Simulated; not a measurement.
# LaHg (CsCl type): zero-pressure volume and bulk modulus with r²SCAN + D3(BJ)-ATM

What volume and stiffness does r²SCAN + D3(BJ)-ATM give for LaHg (CsCl type)?

Computed with an electronic-structure code (DFT r²SCAN + D3(BJ)-ATM, scalar-relativistic, plane waves, PAW, unless a step's input says otherwise).

### Step 1. Starting point

Symmetry: Pm-3m, No. 221, cubic system. Conventional cell: a = 3.837 Å, b = 3.837 Å, c = 3.837 Å, α = 90.00°, β = 90.00°, γ = 90.00°. La (site symmetry m-3m) has 8 Hg at 3.32 Å as nearest neighbours. Around Hg (site symmetry m-3m) lie 8 La at 3.32 Å.

Structure file:

```xyz
2
Lattice="3.8370 0.0000 0.0000 0.0000 3.8370 0.0000 0.0000 0.0000 3.8370" Properties=species:S:1:pos:R:3 pbc="T T T"
La    0.0000    0.0000    0.0000
Hg    1.9185    1.9185    1.9185
```

An earlier run on this cell at PBE gave 3.61 GPa at 28.245 Å³/atom (8×8×8 mesh), metallic. The cell is compressed at this level.

### Step 2. At the given cell

input.yaml reads:

```yaml
crystal:
  lattice:
    - [3.8369977981, 0.0, 0.0]
    - [0.0, 3.8369977981, 0.0]
    - [0.0, 0.0, 3.8369977981]
  atoms:
    - { symbol: La, position: [0.0, 0.0, 0.0] }
    - { symbol: Hg, position: [0.5, 0.5, 0.5] }
basis:
  ecutwfc: 500
  ecutrho_ratio: 4
kpoints:
  mp_grid: { grid: [8, 8, 8] }
hamiltonian:
  xc: r2scan
  dispersion: d3bjatm
scf:
  occupations: { method: gaussian, width: 0.05 }
output:
  forces: true
  stress: true
  eigenvalues: true
```

Started as:

```console
> dft run input.yaml --threads 4 --pin off --max-ram 6144MiB --backend cpu --events-out ev --progress --plain --runs-dir out
```

Standard output, cut to the lines that bear on the results:

```text
Warning: RAYON_NUM_THREADS=4 ignored (pool sized by the plan → 4); use --threads N
[...]
Pseudopotentials: kind: paw
Pseudopotential: La, paw, valence charge 11, recommended cutoff 500 eV (meta_gga), La.paw
Pseudopotential: Hg, paw, valence charge 20, recommended cutoff 500 eV (meta_gga), Hg.paw
Functional definition: r2SCAN
[...]
Crystal: 2 atoms, lattice volume = 56.490 Å³
Basis set: ecut = 500 eV, 1365 PW (Γ), exchange–correlation on 120×120×120 points (64 copies of the dense FFT grid, shifted against one another)
Bands: 20, of which v1, the nominal top of the filled ones, is band 16 counted from 1 (15 counted from 0)
Symmetry: 48 space group operations
Space group: Pm-3m (ITA 221), of the structure as read, at distance tolerance 3.8e-5 Å
k-points: 35 of 512
[...]
SCF iter   1: F=—  HF=-20093.946425 eV  |F-HF|=—  |Δ(HF+E_count)|=         —  Δρ=9.67e-3  dr2=1.26e-1  dr2_τ=6.44e-3  ethr=1.77e-3  ⟨swp⟩=4.8  Hψ=2713  notcnv=0
[...]
SCF iter   8: F=-20093.991913 eV  HF=-20093.991913 eV  |F-HF|=5.44e-9  |Δ(HF+E_count)|=   2.07e-7  Δρ=3.76e-6  dr2=7.19e-9  dr2_τ=6.64e-10  ethr=3.23e-10  ⟨swp⟩=6.5  Hψ=3290  notcnv=0
[...]
SCF converged after 8 iterations
Free energy (F): -20093.991913 eV
[...]
E sigma→0 (E₀):  -20093.990290 eV
Entropy (-TS):   -0.003247 eV (-1.623 meV/atom)
Fermi energy:    14.069246 eV
[...]
--- Forces (eV/Å), atoms counted from 1 ---
  atom   1  La    -0.00000000     0.00000000     0.00000000
  atom   2  Hg     0.00000000    -0.00000000     0.00000000
[...]
--- Stress (GPa, compression-positive) ---
        2.090498       0.000000       0.000000
        0.000000       2.090498       0.000000
       -0.000000       0.000000       2.090498
  P = ⅓ Tr σ = 2.0905 GPa (20.905 kbar)
--- Band table (eV; the first three rows and the last of 35) ---
  k-point 0: bands = ["-103.8307", "-51.6159", "-51.6159", "-51.6159", "-20.3250", "-3.3410", "-3.3410", "-3.3410", "5.9615", "5.9615", "6.4419", "6.4419", "6.4419", "6.5900", "14.0824", "14.0824", "15.7276", "15.7276", "15.7276", "15.8739"]
[...]
```

Run time: 2 s. Hardware: 4 threads of Arm Neoverse V1, shared host; peak memory 0.49 GiB.

Result: volume 28.245 Å³/atom, pressure 2.09 GPa, metallic.

### Step 3. Stepping to 28.639 Å³/atom

Edit input.yaml of step 2 so:

```diff
@@ -2,5 +2,5 @@
   lattice:
-    - [3.8369977981, 0.0, 0.0]
-    - [0.0, 3.8369977981, 0.0]
-    - [0.0, 0.0, 3.8369977981]
+    - [3.8547405961, 0.0, 0.0]
+    - [0.0, 3.8547405961, 0.0]
+    - [0.0, 0.0, 3.8547405961]
   atoms:
```

Started as:

```console
> dft run input.yaml --threads 4 --pin off --max-ram 6144MiB --backend cpu --events-out ev --progress --plain --runs-dir out
```

Standard output, cut to the lines that bear on the results:

```text
Warning: RAYON_NUM_THREADS=4 ignored (pool sized by the plan → 4); use --threads N
[...]
[... 4 set-up lines as earlier in the session ...]
[...]
Crystal: 2 atoms, lattice volume = 57.278 Å³
Basis set: ecut = 500 eV, 1419 PW (Γ), exchange–correlation on 120×120×120 points (64 copies of the dense FFT grid, shifted against one another)
Bands: 20, of which v1, the nominal top of the filled ones, is band 16 counted from 1 (15 counted from 0)
[... 1 set-up line as earlier in the session ...]
Space group: Pm-3m (ITA 221), of the structure as read, at distance tolerance 3.9e-5 Å
k-points: 35 of 512
[...]
SCF iter   1: F=—  HF=-20093.957425 eV  |F-HF|=—  |Δ(HF+E_count)|=         —  Δρ=9.65e-3  dr2=1.28e-1  dr2_τ=6.21e-3  ethr=1.77e-3  ⟨swp⟩=4.9  Hψ=2724  notcnv=0
[...]
SCF iter   8: F=-20093.999904 eV  HF=-20093.999904 eV  |F-HF|=6.67e-9  |Δ(HF+E_count)|=   2.15e-7  Δρ=3.86e-6  dr2=7.53e-9  dr2_τ=5.99e-10  ethr=3.23e-10  ⟨swp⟩=6.2  Hψ=3284  notcnv=0
[...]
SCF converged after 8 iterations
Free energy (F): -20093.999904 eV
[...]
E sigma→0 (E₀):  -20093.998279 eV
Entropy (-TS):   -0.003250 eV (-1.625 meV/atom)
Fermi energy:    13.842335 eV
[...]
--- Forces (eV/Å), atoms counted from 1 ---
  atom   1  La     0.00000000     0.00000000     0.00000000
  atom   2  Hg     0.00000000    -0.00000000     0.00000000
[...]
--- Stress (GPa, compression-positive) ---
        1.165134       0.000000       0.000000
        0.000000       1.165134       0.000000
        0.000000       0.000000       1.165134
  P = ⅓ Tr σ = 1.1651 GPa (11.651 kbar)
--- Band table (eV; the first three rows and the last of 35) ---
  k-point 0: bands = ["-104.0298", "-51.8148", "-51.8148", "-51.8148", "-20.5836", "-3.6043", "-3.6043", "-3.6043", "5.7840", "5.7840", "6.2465", "6.2465", "6.2465", "6.4128", "13.8565", "13.8565", "15.4668", "15.4668", "15.4668", "15.6105"]
[...]
```

It took 2.1 s on 4 threads of Arm Neoverse V1, shared host; peak memory 0.49 GiB.

In short: volume 28.639 Å³/atom, pressure 1.17 GPa, a metal on this mesh.

### Step 4. Stepping to 29.181 Å³/atom

Edit input.yaml of step 3 so:

```diff
@@ -2,5 +2,5 @@
   lattice:
-    - [3.8547405961, 0.0, 0.0]
-    - [0.0, 3.8547405961, 0.0]
-    - [0.0, 0.0, 3.8547405961]
+    - [3.8789081025, 0.0, 0.0]
+    - [0.0, 3.8789081025, 0.0]
+    - [0.0, 0.0, 3.8789081025]
   atoms:
```

Started as:

```console
> dft run input.yaml --threads 4 --pin off --max-ram 6144MiB --backend cpu --events-out ev --progress --plain --runs-dir out
```

Standard output, cut to the lines that bear on the results:

```text
Warning: RAYON_NUM_THREADS=4 ignored (pool sized by the plan → 4); use --threads N
[...]
[... 4 set-up lines as earlier in the session ...]
[...]
Crystal: 2 atoms, lattice volume = 58.362 Å³
Basis set: ecut = 500 eV, 1503 PW (Γ), exchange–correlation on 120×120×120 points (64 copies of the dense FFT grid, shifted against one another)
Bands: 20, of which v1, the nominal top of the filled ones, is band 16 counted from 1 (15 counted from 0)
[... 2 set-up lines as earlier in the session ...]
k-points: 35 of 512
[...]
SCF iter   1: F=—  HF=-20093.965265 eV  |F-HF|=—  |Δ(HF+E_count)|=         —  Δρ=9.64e-3  dr2=1.31e-1  dr2_τ=5.94e-3  ethr=1.77e-3  ⟨swp⟩=4.9  Hψ=2729  notcnv=0
[...]
SCF iter   8: F=-20094.003769 eV  HF=-20094.003769 eV  |F-HF|=7.85e-9  |Δ(HF+E_count)|=   2.29e-7  Δρ=4.40e-6  dr2=1.08e-8  dr2_τ=8.70e-10  ethr=3.23e-10  ⟨swp⟩=6.3  Hψ=3263  notcnv=0
[...]
SCF converged after 8 iterations
Free energy (F): -20094.003769 eV
[...]
E sigma→0 (E₀):  -20094.002122 eV
Entropy (-TS):   -0.003295 eV (-1.648 meV/atom)
Fermi energy:    13.540249 eV
[...]
--- Forces (eV/Å), atoms counted from 1 ---
  atom   1  La    -0.00000000     0.00000000     0.00000000
  atom   2  Hg     0.00000000     0.00000000     0.00000000
[...]
--- Stress (GPa, compression-positive) ---
        0.000675       0.000000      -0.000000
        0.000000       0.000675      -0.000000
        0.000000      -0.000000       0.000675
  P = ⅓ Tr σ = 0.0007 GPa (0.007 kbar)
--- Band table (eV; the first three rows and the last of 35) ---
  k-point 0: bands = ["-104.2951", "-52.0802", "-52.0802", "-52.0802", "-20.9300", "-3.9565", "-3.9565", "-3.9565", "5.5465", "5.5465", "5.9857", "5.9857", "5.9857", "6.1779", "13.5551", "13.5551", "15.1185", "15.1185", "15.1185", "15.2583"]
[...]
```

It took 2.1 s on 4 threads of Arm Neoverse V1, shared host; peak memory 0.49 GiB.

This gives: volume 29.181 Å³/atom, pressure 0.00 GPa, a metal on this mesh.

### Step 5. Volume × 0.98 of the new zero

Edit input.yaml of step 4 so:

```diff
@@ -2,5 +2,5 @@
   lattice:
-    - [3.8789081025, 0.0, 0.0]
-    - [0.0, 3.8789081025, 0.0]
-    - [0.0, 0.0, 3.8789081025]
+    - [3.8528743778, 0.0, 0.0]
+    - [0.0, 3.8528743778, 0.0]
+    - [0.0, 0.0, 3.8528743778]
   atoms:
```

Started as:

```console
> dft run input.yaml --threads 4 --pin off --max-ram 6144MiB --backend cpu --events-out ev --progress --plain --runs-dir out
```

Standard output, cut to the lines that bear on the results:

```text
Warning: RAYON_NUM_THREADS=4 ignored (pool sized by the plan → 4); use --threads N
[...]
[... 4 set-up lines as earlier in the session ...]
[...]
Crystal: 2 atoms, lattice volume = 57.195 Å³
Basis set: ecut = 500 eV, 1419 PW (Γ), exchange–correlation on 120×120×120 points (64 copies of the dense FFT grid, shifted against one another)
Bands: 20, of which v1, the nominal top of the filled ones, is band 16 counted from 1 (15 counted from 0)
[... 2 set-up lines as earlier in the session ...]
k-points: 35 of 512
[...]
SCF iter   1: F=—  HF=-20093.956489 eV  |F-HF|=—  |Δ(HF+E_count)|=         —  Δρ=9.65e-3  dr2=1.27e-1  dr2_τ=6.23e-3  ethr=1.77e-3  ⟨swp⟩=4.9  Hψ=2716  notcnv=0
[...]
SCF iter   8: F=-20093.999280 eV  HF=-20093.999280 eV  |F-HF|=6.51e-9  |Δ(HF+E_count)|=   2.14e-7  Δρ=3.84e-6  dr2=7.47e-9  dr2_τ=6.10e-10  ethr=3.23e-10  ⟨swp⟩=6.1  Hψ=3276  notcnv=0
[...]
SCF converged after 8 iterations
Free energy (F): -20093.999280 eV
[...]
E sigma→0 (E₀):  -20093.997656 eV
Entropy (-TS):   -0.003248 eV (-1.624 meV/atom)
Fermi energy:    13.865996 eV
[...]
--- Forces (eV/Å), atoms counted from 1 ---
  atom   1  La    -0.00000000     0.00000000     0.00000000
  atom   2  Hg     0.00000000     0.00000000     0.00000000
[...]
--- Stress (GPa, compression-positive) ---
        1.259604      -0.000000       0.000000
        0.000000       1.259604       0.000000
        0.000000       0.000000       1.259604
  P = ⅓ Tr σ = 1.2596 GPa (12.596 kbar)
--- Band table (eV; the first three rows and the last of 35) ---
  k-point 0: bands = ["-104.0090", "-51.7941", "-51.7941", "-51.7941", "-20.5566", "-3.5768", "-3.5768", "-3.5768", "5.8025", "5.8025", "6.2669", "6.2669", "6.2669", "6.4313", "13.8800", "13.8800", "15.4940", "15.4940", "15.4940", "15.6380"]
[...]
```

Run time: 2.1 s. Hardware: 4 threads of Arm Neoverse V1, shared host; peak memory 0.49 GiB.

Result: volume 28.597 Å³/atom, pressure 1.26 GPa, metallic.

### Step 6. Volume × 1.02 of the new zero

Edit input.yaml of step 5 so:

```diff
@@ -2,5 +2,5 @@
   lattice:
-    - [3.8528743778, 0.0, 0.0]
-    - [0.0, 3.8528743778, 0.0]
-    - [0.0, 0.0, 3.8528743778]
+    - [3.9045969843, 0.0, 0.0]
+    - [0.0, 3.9045969843, 0.0]
+    - [0.0, 0.0, 3.9045969843]
   atoms:
```

Started as:

```console
> dft run input.yaml --threads 4 --pin off --max-ram 6144MiB --backend cpu --events-out ev --progress --plain --runs-dir out
```

Standard output, cut to the lines that bear on the results:

```text
Warning: RAYON_NUM_THREADS=4 ignored (pool sized by the plan → 4); use --threads N
[...]
[... 4 set-up lines as earlier in the session ...]
[...]
Crystal: 2 atoms, lattice volume = 59.529 Å³
Basis set: ecut = 500 eV, 1503 PW (Γ), exchange–correlation on 120×120×120 points (64 copies of the dense FFT grid, shifted against one another)
Bands: 20, of which v1, the nominal top of the filled ones, is band 16 counted from 1 (15 counted from 0)
[... 2 set-up lines as earlier in the session ...]
k-points: 35 of 512
[...]
SCF iter   1: F=—  HF=-20093.965181 eV  |F-HF|=—  |Δ(HF+E_count)|=         —  Δρ=9.66e-3  dr2=1.36e-1  dr2_τ=5.70e-3  ethr=1.77e-3  ⟨swp⟩=4.9  Hψ=2737  notcnv=0
[...]
SCF iter   8: F=-20093.999602 eV  HF=-20093.999602 eV  |F-HF|=1.04e-8  |Δ(HF+E_count)|=   2.50e-7  Δρ=4.75e-6  dr2=1.26e-8  dr2_τ=9.01e-10  ethr=3.23e-10  ⟨swp⟩=6.6  Hψ=3259  notcnv=0
[...]
SCF converged after 8 iterations
Free energy (F): -20093.999602 eV
[...]
E sigma→0 (E₀):  -20093.997908 eV
Entropy (-TS):   -0.003388 eV (-1.694 meV/atom)
Fermi energy:    13.227830 eV
[...]
--- Forces (eV/Å), atoms counted from 1 ---
  atom   1  La    -0.00000000     0.00000000     0.00000000
  atom   2  Hg     0.00000000    -0.00000000    -0.00000000
[...]
--- Stress (GPa, compression-positive) ---
       -1.122768      -0.000000       0.000000
        0.000000      -1.122768       0.000000
        0.000000       0.000000      -1.122768
  P = ⅓ Tr σ = -1.1228 GPa (-11.228 kbar)
--- Band table (eV; the first three rows and the last of 35) ---
  k-point 0: bands = ["-104.5698", "-52.3551", "-52.3551", "-52.3551", "-21.2908", "-4.3229", "-4.3229", "-4.3229", "5.2995", "5.2995", "5.7154", "5.7154", "5.7154", "5.9360", "13.2426", "13.2426", "14.7566", "14.7566", "14.7566", "14.8922"]
[...]
```

Run time: 2.1 s. Hardware: 4 threads of Arm Neoverse V1, shared host; peak memory 0.49 GiB.

Result: volume 29.765 Å³/atom, pressure -1.12 GPa, a metal on this mesh.

### Step 7. Volume × 0.96 of the new zero

Edit input.yaml of step 6 so:

```diff
@@ -2,5 +2,5 @@
   lattice:
-    - [3.9045969843, 0.0, 0.0]
-    - [0.0, 3.9045969843, 0.0]
-    - [0.0, 0.0, 3.9045969843]
+    - [3.826483999, 0.0, 0.0]
+    - [0.0, 3.826483999, 0.0]
+    - [0.0, 0.0, 3.826483999]
   atoms:
```

Started as:

```console
> dft run input.yaml --threads 4 --pin off --max-ram 6144MiB --backend cpu --events-out ev --progress --plain --runs-dir out
```

Standard output, cut to the lines that bear on the results:

```text
Warning: RAYON_NUM_THREADS=4 ignored (pool sized by the plan → 4); use --threads N
[...]
[... 4 set-up lines as earlier in the session ...]
[...]
Crystal: 2 atoms, lattice volume = 56.027 Å³
Basis set: ecut = 500 eV, 1365 PW (Γ), exchange–correlation on 120×120×120 points (64 copies of the dense FFT grid, shifted against one another)
Bands: 20, of which v1, the nominal top of the filled ones, is band 16 counted from 1 (15 counted from 0)
[... 2 set-up lines as earlier in the session ...]
k-points: 35 of 512
[...]
SCF iter   1: F=—  HF=-20093.937805 eV  |F-HF|=—  |Δ(HF+E_count)|=         —  Δρ=9.69e-3  dr2=1.24e-1  dr2_τ=6.58e-3  ethr=1.77e-3  ⟨swp⟩=4.9  Hψ=2715  notcnv=0
[...]
SCF iter   8: F=-20093.985059 eV  HF=-20093.985059 eV  |F-HF|=5.22e-9  |Δ(HF+E_count)|=   2.04e-7  Δρ=3.64e-6  dr2=6.46e-9  dr2_τ=5.92e-10  ethr=3.23e-10  ⟨swp⟩=6.4  Hψ=3293  notcnv=0
[...]
SCF converged after 8 iterations
Free energy (F): -20093.985059 eV
[...]
E sigma→0 (E₀):  -20093.983429 eV
Entropy (-TS):   -0.003260 eV (-1.630 meV/atom)
Fermi energy:    14.205758 eV
[...]
--- Forces (eV/Å), atoms counted from 1 ---
  atom   1  La    -0.00000000     0.00000000     0.00000000
  atom   2  Hg     0.00000000    -0.00000000    -0.00000000
[...]
--- Stress (GPa, compression-positive) ---
        2.668123       0.000000       0.000000
       -0.000000       2.668123       0.000000
        0.000000       0.000000       2.668123
  P = ⅓ Tr σ = 2.6681 GPa (26.681 kbar)
--- Band table (eV; the first three rows and the last of 35) ---
  k-point 0: bands = ["-103.7111", "-51.4963", "-51.4963", "-51.4963", "-20.1700", "-3.1831", "-3.1831", "-3.1831", "6.0679", "6.0679", "6.5592", "6.5592", "6.5592", "6.6969", "14.2182", "14.2182", "15.8842", "15.8842", "15.8842", "16.0319"]
[...]
```

Run time: 2 s. Hardware: 4 threads of Arm Neoverse V1, shared host; peak memory 0.49 GiB.

Read off: volume 28.014 Å³/atom, pressure 2.67 GPa, a metal on this mesh.

### Step 8. Volume × 1.04 of the new zero

Edit input.yaml of step 7 so:

```diff
@@ -2,5 +2,5 @@
   lattice:
-    - [3.826483999, 0.0, 0.0]
-    - [0.0, 3.826483999, 0.0]
-    - [0.0, 0.0, 3.826483999]
+    - [3.9299522206, 0.0, 0.0]
+    - [0.0, 3.9299522206, 0.0]
+    - [0.0, 0.0, 3.9299522206]
   atoms:
```

Started as:

```console
> dft run input.yaml --threads 4 --pin off --max-ram 6144MiB --backend cpu --events-out ev --progress --plain --runs-dir out
```

Standard output, cut to the lines that bear on the results:

```text
Warning: RAYON_NUM_THREADS=4 ignored (pool sized by the plan → 4); use --threads N
[...]
[... 4 set-up lines as earlier in the session ...]
[...]
Crystal: 2 atoms, lattice volume = 60.696 Å³
Basis set: ecut = 500 eV, 1551 PW (Γ), exchange–correlation on 120×120×120 points (64 copies of the dense FFT grid, shifted against one another)
Bands: 20, of which v1, the nominal top of the filled ones, is band 16 counted from 1 (15 counted from 0)
[... 2 set-up lines as earlier in the session ...]
k-points: 35 of 512
[...]
SCF iter   1: F=—  HF=-20093.957259 eV  |F-HF|=—  |Δ(HF+E_count)|=         —  Δρ=9.70e-3  dr2=1.41e-1  dr2_τ=5.50e-3  ethr=1.77e-3  ⟨swp⟩=5.0  Hψ=2746  notcnv=0
[...]
SCF iter   8: F=-20093.987708 eV  HF=-20093.987708 eV  |F-HF|=1.16e-8  |Δ(HF+E_count)|=   2.72e-7  Δρ=4.97e-6  dr2=1.42e-8  dr2_τ=1.02e-9  ethr=3.23e-10  ⟨swp⟩=6.7  Hψ=3186  notcnv=0
[...]
SCF converged after 8 iterations
Free energy (F): -20093.987708 eV
[...]
E sigma→0 (E₀):  -20093.985951 eV
Entropy (-TS):   -0.003513 eV (-1.757 meV/atom)
Fermi energy:    12.927884 eV
[...]
--- Forces (eV/Å), atoms counted from 1 ---
  atom   1  La    -0.00000000     0.00000000    -0.00000000
  atom   2  Hg     0.00000000    -0.00000000     0.00000000
[...]
--- Stress (GPa, compression-positive) ---
       -2.124127       0.000000       0.000000
        0.000000      -2.124127       0.000000
        0.000000       0.000000      -2.124127
  P = ⅓ Tr σ = -2.1241 GPa (-21.241 kbar)
--- Band table (eV; the first three rows and the last of 35) ---
  k-point 0: bands = ["-104.8338", "-52.6193", "-52.6193", "-52.6193", "-21.6399", "-4.6769", "-4.6769", "-4.6769", "5.0613", "5.0613", "5.4552", "5.4552", "5.4552", "5.7049", "12.9418", "12.9418", "14.4078", "14.4078", "14.4078", "14.5388"]
[...]
```

It took 2.1 s on 4 threads of Arm Neoverse V1, shared host; peak memory 0.51 GiB.

This gives: volume 30.348 Å³/atom, pressure -2.12 GPa, a metal on this mesh.

### Step 9. Energy and pressure against volume

Energies have the smearing extrapolated to zero and count from the lowest point.

| volume (Å³/atom) | energy (meV/atom) | pressure (GPa) |
| --- | --- | --- |
| 28.014 | 9.35 | 2.67 |
| 28.597 | 2.23 | 1.26 |
| 29.181 | 0.00 | 0.00 |
| 29.765 | 2.11 | -1.12 |
| 30.348 | 8.09 | -2.12 |

volume (Å³/atom), energy (meV/atom) and a bar:
```
    28.01        9.3 ##############################
    28.60        2.2 #######
    29.18        0.0 
    29.76        2.1 #######
    30.35        8.1 ##########################
```

### Step 10. Results

| quantity | value |
| --- | --- |
| V0 | 29.178 Å³/atom |
| B0 | 60 GPa |
| gap on the mesh | none (metal) |
| dispersion energy | -178 meV/atom |
| time in all | 15 s |

What this shows: r²SCAN + D3(BJ)-ATM puts the minimum at 29.18 Å³/atom, +3.3 % from the cell given, which stood at 3.6 GPa under PBE, with a bulk modulus of 60 GPa. Spin–orbit coupling is left out, though the cell holds Hg; in elements this heavy it can shift levels and gaps by tenths of an eV.
